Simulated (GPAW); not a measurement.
# AlCl (Fm-3m) in GPAW: convergence with density grid spacing (A)

Aim: find how far density grid spacing (A) must go before the results for AlCl settle, at LDA. This setting moves, with any that are tied to it; all else stays.

All numbers are computed with GPAW 26.7.0; they aren't measurements. Logs are shortened: lines on timing, memory, paths and dates and some standing lists are left out, and cuts for length are marked. The log counts tension as positive stress, the text compression.

**1. The crystal as given**

Symmetry: Fm-3m, No. 225, cubic system. The conventional cell has a = 5.697 Å, b = 5.697 Å, c = 5.697 Å, α = 90.00°, β = 90.00°, γ = 90.00°. Around Al (site symmetry m-3m) lie 6 Cl at 2.85 Å. Cl (site symmetry m-3m) is surrounded by 6 Al at 2.85 Å.

The cell was built by a generator and needn't be a form met in nature.

**2. With density grid spacing (A) 0.24**

Contents of run.py:

```python
from ase import Atoms
from ase.dft.bandgap import bandgap
from ase.io import write
from ase.units import GPa
from gpaw import GPAW, PW

atoms = Atoms(['Al', 'Cl'],
              cell=[[0.0, 2.84863476, 2.84863476],
                    [2.84863476, 0.0, 2.84863476],
                    [2.84863476, 2.84863476, 0.0]],
              scaled_positions=[[0.5, 0.5, 0.5],
                                [0.0, 0.0, 0.0]],
              pbc=True)

calc = GPAW(mode=PW(600),
            h=0.24,
            xc='LDA',
            kpts={'size': (8, 8, 8), 'gamma': True},
            occupations={'name': 'fermi-dirac', 'width': 0.05},
            nbands=13,
            convergence={'density': 1e-05, 'energy': 1e-05},
            maxiter=100,
            txt='gpaw.txt')
atoms.calc = calc
energy = atoms.get_potential_energy()
forces = atoms.get_forces()
stress = atoms.get_stress()
calc.write('gs.gpw')
write('result.traj', atoms)
print(f'Energy: {energy:.6f} eV')
print('Forces (eV/A):')
print(forces.round(4))
print('Stress (GPa):', (stress / GPa).round(3))
print('Fermi level:', round(calc.get_fermi_level(), 4), 'eV')
print(f'Gap: {bandgap(calc)[0]:.4f} eV, direct: {bandgap(calc, direct=True)[0]:.4f} eV')
```

Potentials or basis: the program's PAW data sets (release 1.2.1) made for this functional, pw.

Command:

```sh
$ OMP_NUM_THREADS=1 python run.py
```

gpaw.txt:

```text
__  _  _
 | _ |_)|_||  |
 |__||  | ||/\| - 26.7.0

Input parameters:
  mode=PW(ecut=600.0),
  convergence={'density': 1e-05, 'energy': 1e-05},
  h=0.24,
  kpts=MonkhorstPack(size=(8, 8, 8), gamma=True),
  maxiter=100,
  nbands=13,
  occupations=Occupations(name='fermi-dirac', width=0.05),
  xc=XC(name='LDA')

Diagonalizing LCAO Hamiltonian
Converting LCAO to pw mode

                Al

       Cl

Atoms  # Å, Bohr magnetons
|   | symbol |        x |        y |        z |    initial magnetic moments |
|---|--------|----------|----------|----------|-----------------------------|
| 0 |     Al | 2.848635 | 2.848635 | 2.848635 | ( 0.0000,  0.0000,  0.0000) |
| 1 |     Cl | 0.000000 | 0.000000 | 0.000000 | ( 0.0000,  0.0000,  0.0000) |

Unit cell  # Å
| periodic |        x |        y |        z |  lengths |    angles |
|----------|----------|----------|----------|----------|-----------|
|      yes | 0.000000 | 2.848635 | 2.848635 | 4.028578 | 60.000000 |
|      yes | 2.848635 | 0.000000 | 2.848635 | 4.028578 | 60.000000 |
|      yes | 2.848635 | 2.848635 | 0.000000 | 4.028578 | 60.000000 |

Number of symmetries: 48
Symmetry operations  # r_c * U_cc + t_c -> r_c
|    | kind |            matrix            |
|----|------|------------------------------|
|  0 |  σ   |  1, 0, 0,  1, 0,-1,  1,-1, 0 |
|  1 |  C2  |  1, 0, 0,  1,-1, 0,  1, 0,-1 |
|  2 |  E   |  1, 0, 0,  0, 1, 0,  0, 0, 1 |
|  3 |  σ   |  1, 0, 0,  0, 0, 1,  0, 1, 0 |
|  4 |  C4  |  1, 0,-1,  1, 0, 0,  1,-1, 0 |
|  5 |  S6  |  1, 0,-1,  1,-1, 0,  1, 0, 0 |
|  6 |  σ   |  1, 0,-1,  0, 1,-1,  0, 0,-1 |
|  7 |  C3  |  1, 0,-1,  0, 0,-1,  0, 1,-1 |
|  8 |  S6  |  1,-1, 0,  1, 0, 0,  1, 0,-1 |
|  9 |  C4  |  1,-1, 0,  1, 0,-1,  1, 0, 0 |
| 10 |  C3  |  1,-1, 0,  0,-1, 1,  0,-1, 0 |
| 11 |  σ   |  1,-1, 0,  0,-1, 0,  0,-1, 1 |
| 12 |  σ   |  0, 1, 0,  1, 0, 0,  0, 0, 1 |
| 13 |  C4  |  0, 1, 0,  0, 1,-1, -1, 1, 0 |
| 14 |  C3  |  0, 1, 0,  0, 0, 1,  1, 0, 0 |
| 15 |  S6  |  0, 1, 0, -1, 1, 0,  0, 1,-1 |
| 16 |  C2  |  0, 1,-1,  1, 0,-1,  0, 0,-1 |
| 17 |  σ   |  0, 1,-1,  0, 1, 0, -1, 1, 0 |
| 18 |  S4  |  0, 1,-1,  0, 0,-1,  1, 0,-1 |
| 19 |  C4  |  0, 1,-1, -1, 1, 0,  0, 1, 0 |
| 20 |  C3  |  0, 0, 1,  1, 0, 0,  0, 1, 0 |
| 21 |  σ   |  0, 0, 1,  0, 1, 0,  1, 0, 0 |
| 22 |  S6  |  0, 0, 1,  0,-1, 1, -1, 0, 1 |
| 23 |  C4  |  0, 0, 1, -1, 0, 1,  0,-1, 1 |
| 24 |  S4  |  0, 0,-1,  1, 0,-1,  0, 1,-1 |
| 25 |  C3  |  0, 0,-1,  0, 1,-1,  1, 0,-1 |
| 26 |  C2  |  0, 0,-1,  0,-1, 0, -1, 0, 0 |
| 27 |  S6  |  0, 0,-1, -1, 0, 0,  0,-1, 0 |
| 28 |  S4  |  0,-1, 1,  1,-1, 0,  0,-1, 0 |
| 29 |  C4  |  0,-1, 1,  0, 0, 1, -1, 0, 1 |
| 30 |  C2  |  0,-1, 1,  0,-1, 0,  1,-1, 0 |
| 31 |  σ   |  0,-1, 1, -1, 0, 1,  0, 0, 1 |
| 32 |  C3  |  0,-1, 0,  1,-1, 0,  0,-1, 1 |
| 33 |  S6  |  0,-1, 0,  0, 0,-1, -1, 0, 0 |
| 34 |  S4  |  0,-1, 0,  0,-1, 1,  1,-1, 0 |
| 35 |  C2  |  0,-1, 0, -1, 0, 0,  0, 0,-1 |
| 36 |  C2  | -1, 1, 0,  0, 1, 0,  0, 1,-1 |
| 37 |  S6  | -1, 1, 0,  0, 1,-1,  0, 1, 0 |
| 38 |  S4  | -1, 1, 0, -1, 0, 1, -1, 0, 0 |
| 39 |  C3  | -1, 1, 0, -1, 0, 0, -1, 0, 1 |
| 40 |  S6  | -1, 0, 1,  0, 0, 1,  0,-1, 1 |
| 41 |  C2  | -1, 0, 1,  0,-1, 1,  0, 0, 1 |
| 42 |  C3  | -1, 0, 1, -1, 1, 0, -1, 0, 0 |
| 43 |  S4  | -1, 0, 1, -1, 0, 0, -1, 1, 0 |
| 44 |  C2  | -1, 0, 0,  0, 0,-1,  0,-1, 0 |
| 45 |  i   | -1, 0, 0,  0,-1, 0,  0, 0,-1 |
| 46 |  σ   | -1, 0, 0, -1, 1, 0, -1, 0, 1 |
| 47 |  C2  | -1, 0, 0, -1, 0, 1, -1, 1, 0 |

BZ-sampling:
  Number of BZ points: 512
  Number of IBZ points: 29

  Monkhorst-Pack size: [8, 8, 8]
  Monkhorst-Pack shift: [0.0625, 0.0625, 0.0625]

K-points  # in reciprocal-cell coordinates
|     |                                coordinates |     weight |
|-----|--------------------------------------------|------------|
|   0 | (  0.00000000,   0.00000000,   0.00000000) | 0.00195312 |
|   1 | (  0.12500000,   0.12500000,   0.00000000) | 0.01171875 |
|   2 | (  0.12500000,   0.12500000,   0.12500000) | 0.01562500 |
|   3 | (  0.25000000,   0.12500000,   0.12500000) | 0.02343750 |
|   4 | (  0.25000000,   0.25000000,   0.00000000) | 0.01171875 |
|   5 | (  0.25000000,   0.25000000,   0.12500000) | 0.04687500 |
|   6 | (  0.25000000,   0.25000000,   0.25000000) | 0.01562500 |
|   7 | (  0.37500000,   0.25000000,  -0.37500000) | 0.04687500 |
|   8 | (  0.37500000,   0.25000000,   0.12500000) | 0.04687500 |
|   9 | (  0.37500000,   0.25000000,   0.25000000) | 0.04687500 |
| ... |                                            |            |
|  28 | (  0.50000000,   0.50000000,   0.50000000) | 0.00781250 |

Plane wave coefficients: 1572
Cutoff: 600.0 eV

Spin-components: 1 (collinear spins)
Bands:           13
Projectors:      10
Spin-degeneracy: 2
Datatype:        complex128

Parallelization:
  kpt:    1
  domain: 1
  band:   1

Density:
  Valence electrons: 10.0
  Components: 1
  Grid points: [18 18 18]
  Charge: 0.0  # |e|

Potential:
  Grid points: [18 18 18]

species:
  Al:
    name:    Aluminium
    Z:       13.0
    valence: 3
    core:    10
    charge:  0.0  # [|e|]
    compensation charges:
      type: gauss
      rc: 0.34  # [Å]
      lmax: 2
    cutoffs:
      filter: 1.91  # [Å]
      core: 2.36  # [Å]
    projectors
    | kind |    occ | energy [eV] | rcut [Å] |
    |------|--------|-------------|----------|
    |   3s |  2.000 |      -7.830 |    1.085 |
    |   3p |  1.000 |      -2.783 |    1.085 |
    |    s |        |      19.382 |    1.085 |
    |    p |        |      24.428 |    1.085 |
    |    d |        |       0.000 |    1.085 |

    Using partial waves for Al as LCAO basis

  Cl:
    name:    Chlorine
    Z:       17.0
    valence: 7
    core:    10
    charge:  0.0  # [|e|]
    compensation charges:
      type: gauss
      rc: 0.25  # [Å]
      lmax: 2
    cutoffs:
      filter: 1.40  # [Å]
      core: 1.49  # [Å]
    projectors
    | kind |    occ | energy [eV] | rcut [Å] |
    |------|--------|-------------|----------|
    |   3s |  2.000 |     -20.688 |    0.794 |
    |   3p |  5.000 |      -8.701 |    0.794 |
    |    s |        |       6.523 |    0.794 |
    |    p |        |      18.511 |    0.794 |
    |    d |        |       0.000 |    0.794 |

    Using partial waves for Cl as LCAO basis

Reference energy: -19097.550941  # eV

eigensolver:
  PPCG
  Converge bands: occupied
  niter=2

density mixing:
  MSR1-Mixer
  Pratt-step length: 0.05
  Maximum mixing coefficient: 0.75
  Old densities: 10
  SVD Regularization: 0.005
  Good broyden scale: 1.0
  Trust region scale: 1.0
  Backstep threshold: 4.0
  History deletion threshold: 6.0
  Fourier metric: weight=20.0, sigma=0.015

occupation numbers:
  Fermi-Dirac:
    width: 0.0500  # eV

poisson solver:
  ecut: 4800.0  # eV

xc functional:
  name: None

convergence criteria:
- Maximum integral of absolute [dens]ity change: 1e-05 electrons / valence electron
- Maximum [total energy] change in last 3 cyles: 1e-05 eV / valence electron
- Maximum integral of absolute [eigenst]ate change: 4e-08 eV^2 / valence electron
maximum number of iterations: 100

SCF iterations
|iter     | |      energy | eigst |  dens |
|---------|-|-------------|-------|-------|
|iter:   1| |   -6.975800 | -0.27 |       |
|iter:   2| |   -6.973285 | -2.24 | -1.34 |
|iter:   3| |   -6.943105 | -3.00 | -1.38 |
|iter:   4| |   -6.942775 | -4.54 | -1.93 |
|iter:   5| |   -6.942748 | -5.26 | -2.47 |
|iter:   6| |   -6.942748c| -6.39 | -3.29 |
|iter:   7| |   -6.942748c| -7.82c| -3.98 |
|iter:   8| |   -6.942748c| -8.21c| -4.65 |
|iter:   9| |   -6.942748c| -9.01c| -5.80c|

Converged in 9 steps
Energy contributions relative to reference atoms: (reference = -19097.550941)

Energy contributions:
  Kinetic:           9.077002
  Coulomb:          -8.438630
  Zero:              0.051910
  External:          0.000000
  Xc:               -7.633006
  Entropy:          -0.000049
  Spinorbit:         0.000000
  ----------------------------
  Free energy:      -6.942773
  Extrapolated:     -6.942748

dipole moment: (-21.370574, -21.370574, -21.370574)  # |e|*Ang

Fermi level: 4.944
Eigenvalues  # (at kpt = [0.000, 0.000, 0.000])
| band index |      eig [eV] | occ [0-2] |
|------------|---------------|-----------|
|          0 |       -12.427 |     2.000 |
|          1 |         0.075 |     2.000 |
|          2 |         0.075 |     2.000 |
|          3 |         0.075 |     2.000 |
|          4 |         0.675 |     2.000 |
|          5 |         9.976 |     0.000 |
|          6 |         9.976 |     0.000 |
|          7 |         9.976 |     0.000 |
|          8 |        10.148 |     0.000 |
|          9 |        10.148 |     0.000 |
|         10 |        10.148 |     0.000 |
|         11 |        11.742 |     0.000 |
|         12 |        11.743 |     0.000 |

Gap: 0.616 eV
Transition (v -> c):
  (s=0, k=28, n=4, [0.50, 0.50, 0.50]) -> (s=0, k=28, n=5, [0.50, 0.50, 0.50])
No difference between direct/indirect transitions

Forces  # eV/Ang
|       x |       y |       z |
|---------|---------|---------|
| 0.00000 | 0.00000 | 0.00000 |  # Al   0
| 0.00000 | 0.00000 | 0.00000 |  # Cl   1

Stress tensor  # eV/Ang^3
|         x |         y |         z |
|-----------|-----------|-----------|
| -0.013765 |  0.000000 |  0.000000 |
|  0.000000 | -0.013765 | -0.000000 |
|  0.000000 | -0.000000 | -0.013765 |

# Writing to gs.gpw (mode='')
```

Wall time 6.8 s (1 thread of Arm Neoverse V2, shared host); peak memory 0.14 GiB.

Results:

* Free energy: -6.9428 eV
* Pressure: 2.2 GPa
* Band gap on the k mesh: 0.62 eV, direct

**3. With density grid spacing (A) 0.2**

run.py: that of step 2 with these lines changed.

```diff
@@ -15,3 +15,3 @@
 calc = GPAW(mode=PW(600),
-            h=0.24,
+            h=0.2,
             xc='LDA',
```

Potentials or basis: the program's PAW data sets (release 1.2.1) made for this functional, pw.

Command:

```sh
$ OMP_NUM_THREADS=1 python run.py
```

It took 7.9 s on 1 thread of Arm Neoverse V2, shared host; peak memory 0.14 GiB.

What came out:

```
Free energy            : -6.9481 eV
Pressure               : 2.2 GPa
Band gap on the k mesh : 0.62 eV, direct
```

**4. With density grid spacing (A) 0.17**

run.py: that of step 3 with these lines changed.

```diff
@@ -15,3 +15,3 @@
 calc = GPAW(mode=PW(600),
-            h=0.2,
+            h=0.17,
             xc='LDA',
```

Command:

```sh
$ OMP_NUM_THREADS=1 python run.py
```

Run time: 8.8 s. Hardware: 1 thread of Arm Neoverse V2, shared host; peak memory 0.15 GiB.

Results:

* Free energy: -6.9483 eV
* Pressure: 2.2 GPa
* Band gap on the k mesh: 0.62 eV, direct

**5. With density grid spacing (A) 0.15**

run.py: that of step 4 with these lines changed.

```diff
@@ -15,3 +15,3 @@
 calc = GPAW(mode=PW(600),
-            h=0.17,
+            h=0.15,
             xc='LDA',
```

Command:

```sh
$ OMP_NUM_THREADS=1 python run.py
```

Wall time 12 s (1 thread of Arm Neoverse V2, shared host); peak memory 0.15 GiB.

The run converged. Its results:

```yaml
Free_energy: -6.9483 eV
Pressure: 2.2 GPa
Band_gap_on_the_k_mesh: 0.62 eV, direct
```

**6. With density grid spacing (A) 0.13**

run.py: that of step 5 with these lines changed.

```diff
@@ -15,3 +15,3 @@
 calc = GPAW(mode=PW(600),
-            h=0.15,
+            h=0.13,
             xc='LDA',
```

Potentials or basis: the program's PAW data sets (release 1.2.1) made for this functional, pw.

Command:

```sh
$ OMP_NUM_THREADS=1 python run.py
```

It took 13 s on 1 thread of Arm Neoverse V2, shared host; peak memory 0.16 GiB.

Results (log left out):

* Free energy: -6.9483 eV
* Pressure: 2.2 GPa
* Band gap on the k mesh: 0.62 eV, direct

**7. With density grid spacing (A) 0.11**

run.py: that of step 6 with these lines changed.

```diff
@@ -15,3 +15,3 @@
 calc = GPAW(mode=PW(600),
-            h=0.13,
+            h=0.11,
             xc='LDA',
```

Command:

```sh
$ OMP_NUM_THREADS=1 python run.py
```

It took 29 s on 1 thread of Arm Neoverse V2, shared host; peak memory 0.2 GiB.

It converged, with:

| Item | Value |
| --- | --- |
| Free energy | -6.9483 eV |
| Pressure | 2.2 GPa |
| Band gap on the k mesh | 0.62 eV, direct |

**8. With density grid spacing (A) 0.09**

run.py: that of step 7 with these lines changed.

```diff
@@ -15,3 +15,3 @@
 calc = GPAW(mode=PW(600),
-            h=0.11,
+            h=0.09,
             xc='LDA',
```

Command:

```sh
$ OMP_NUM_THREADS=1 python run.py
```

It took 44 s on 1 thread of Arm Neoverse V2, shared host; peak memory 0.23 GiB.

The run converged. Its results:

* Free energy: -6.9483 eV
* Pressure: 2.2 GPa
* Band gap on the k mesh: 0.62 eV, direct

**9. Result**

```tsv
density grid spacing (A)	energy less the tightest run, at zero smearing (meV/atom)	pressure (GPa)	SCF cycles	CPU time (s)	peak memory (GiB)
0.24	2.76	2.21	9	6.8	0.14
0.2	0.12	2.24	9	7.9	0.14
0.17	0.00	2.25	9	8.8	0.15
0.15	0.00	2.25	9	12	0.15
0.13	0.00	2.25	9	13	0.16
0.11	0.00	2.25	9	29	0.2
0.09	0.00	2.25	9	44	0.23
```

Against the tightest run, the energy stays within 1 meV/atom from 0.2 on; the pressure stays within 0.1 GPa from 0.24 on. The tightest run that finished is the yardstick and may itself not be fully converged.
